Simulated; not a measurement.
# LaCl3: the change of direct gap with volume per atom

All results are calculated. Plane-wave density functional theory, PAW datasets, Gaussian smearing 0.05 eV: Kohn-Sham gaps of one periodic cell over its k-point mesh and, where one was run, its band path; band edges are those on the mesh.

Cell of the first row (space group Pm-3m, No. 221):
```
CELL_PARAMETERS angstrom
5.44520 0.00000 0.00000
0.00000 5.44520 0.00000
0.00000 0.00000 5.44520
ATOMIC_POSITIONS crystal
La 0.00000 0.00000 0.00000
Cl 0.50000 0.00000 0.00000
Cl 0.00000 0.00000 0.50000
Cl 0.00000 0.50000 0.00000
```

Settings of every row: paw set soft_2; functional PBEsol; spin treatment none; moment partition spheres; spin axis none; wave cutoff 420 eV; k mesh 6x6x6; SCF start atoms; lower state search light; symmetry use detected.

Atom first moment, atom hubbard u: 0 on all atoms.

Limits: no spin-orbit coupling, which shifts bands and narrows gaps of heavy elements; semilocal functionals tend to give too small a gap; the cell comes from a prototype or a list of computed structures and needn't be the stable phase.

| row | volume per atom (Å³) | direct gap (eV) | band gap (eV) |
| --- | --- | --- | --- |
| 1 | 40.364 | 4.574 | 4.411 |
| 2 | 41.205 | ? | ? |
| 3 | 42.045 | 4.339 | 4.338 |
| 4 | 42.886 | 4.223 | 4.223 |
| 5 | 43.727 | 4.109 | 4.109 |
| 6 | 45.187 | 3.917 | 3.917 |
| 7 | 45.909 | 3.824 | 3.824 |

Question: what direct gap should row 2 give?

Worked fit of direct gap. Take t = volume per atom − 43, in Å³. The shown rows have t = -2.636, -0.955, -0.114, 0.727, 2.187, 2.909. Least squares give direct gap = 4.2075 − 0.13569 × t + 0.0013 × t² eV; a straight line predicts inner rows, each left out in turn, worse (root mean square 0.0042 against 0.00068 eV). The rows lie off it by 0.000, 0.001, 0.000, -0.001, 0.000, 0.000. The withheld row has t = -1.795, so the fit gives 4.2075 − 0.13569 × (-1.795) + 0.0013 × (-1.795)² = 4.455 eV.

The calculation gave 4.457 eV. The fit lies 0.002 eV (0.27 % of the column's range) below it; its largest miss of a shown row is 0.001 eV.

The other values of row 2: band gap 4.393 eV.

Cost: 7 timed runs behind this (PBEsol single point; inputs of 4 atoms) needed 2.4 to 2.5 s of wall time each (median 2.5 s), on 4 threads (processor not recorded). The program was a development build.
